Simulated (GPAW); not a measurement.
SnGe:

```
Sn Ge
1.0
     0.00000    2.90110    2.90110
     2.90110    0.00000    2.90110
     2.90110    2.90110    0.00000
Sn Ge
1 1
Direct
  0.50000 0.50000 0.50000
  0.00000 0.00000 0.00000
```

The cell was built by a generator and needn't be a form met in nature.

Program: GPAW 26.7.0. Alike in all runs: task band structure; no spin polarisation; cell as given; k mesh 8 × 8 × 8; cutoff (eV) 600; smearing fermi-dirac 0.05 eV.

Problem. Order these runs on this cell by their pressure, lowest first.
A. level PBE; potentials or basis GPAW PAW data sets (gpaw-data 1.2.1), pw
B. level PBEsol; potentials or basis PAW data sets generated in the run's folder for this functional, pw
C. level RPBE; potentials or basis the program's PAW data sets (release 1.2.1) made for this functional, pw
D. level LDA; potentials or basis the program's PAW data sets (release 1.2.1) made for this functional, pw

Solution. D (-4.7 GPa), B (-3.2 GPa), A (-0.3 GPa), C (1.3 GPa).

Wall times with 2 atoms in the input: PBE band structure, 21 s; RPBE band structure, 21 s; LDA band structure, 22 s; PBEsol band structure, 23 s. They ran on one thread of Intel Xeon 6975P-C (Granite Rapids). The times give a sense of scale, and aren't a controlled comparison. The hosts were shared with other jobs.
